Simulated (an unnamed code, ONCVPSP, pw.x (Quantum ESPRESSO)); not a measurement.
pw.x on bcc N: one setting changed

Potential: optimised norm-conserving Vanderbilt (ONCV), ONCVPSP 4.0.1.1 (patched build), PBE; core [He], reference 2s2 2p1.5; waves: 2s: rc 0.90 bohr, ncon 4, nbas 7, qcut 8.1 1/bohr, local; 2p: rc 1.20 bohr, ncon 4, nbas 8, qcut 13.4 1/bohr, 2 projectors, debl 3.9 Ha; d scattering state at 0.12 Ha: rc 1.25 bohr, ncon 3, nbas 7, qcut 6.6 1/bohr, 2 projectors, debl 2.9 Ha; local part: the s channel; core correction: Teter function fitted to the true core (icmod 2), fcfact 0.15.

The reference run (k-mesh 18³, cutoffs 165/660 Ry, Fermi–Dirac 0.01 Ry, mixing_beta 0.4, conv_thr 1e-9, no spin) gives -0.50 GPa at 7.247 Å³/atom, where all-electron LAPW gives -0.09 GPa. This run, with its own iteration cap, changes occupations to fixed, a wrong or extreme entry chosen on purpose.

```
&control
  calculation='scf', prefix='x', pseudo_dir='./', outdir='./tmp', tstress=.true., disk_io='none'
/
&system
  ibrav=0, nat=1, ntyp=1, ecutwfc=165, ecutrho=660, nbnd=9,
  occupations='fixed'
/
&electrons
  conv_thr=1e-09, mixing_beta=0.4, electron_maxstep=70
/
ATOMIC_SPECIES
N 1.0 N.UPF
CELL_PARAMETERS angstrom
  -1.21908154 1.21908154 1.21908154
  1.21908154 -1.21908154 1.21908154
  1.21908154 1.21908154 -1.21908154
ATOMIC_POSITIONS crystal
N 0.0000 0.0000 0.0000
K_POINTS automatic
18 18 18 0 0 0
```

```bash
pw.x < N.scf.in > N.scf.out
```

Problem. How does the run end?

Solution. It stops with "electrons: charge is wrong: smearing is needed".

```
Message from routine setup:
     the system is metallic, specify occupations
     Message from routine setup:
     using ibrav=0 with symmetry is DISCOURAGED, use correct ibrav instead
     lattice parameter (alat)  =       3.9902  a.u.
     unit-cell volume          =      48.9052 (a.u.)^3
     number of electrons       =         5.00
     number of Kohn-Sham states=            9
     kinetic-energy cutoff     =     165.0000  Ry
     charge density cutoff     =     660.0000  Ry
     scf convergence threshold =      1.0E-09
     Exchange-correlation= PBE
     number of k points=   195
     iteration #  1     ecut=   165.00 Ry     beta= 0.40
     Error in routine electrons (1):
     charge is wrong: smearing is needed
```

The run took about 17 s on one core of a shared host (Neoverse-N1, 64 threads, 124 GiB, load 59).

Quantum ESPRESSO was version 7.5.
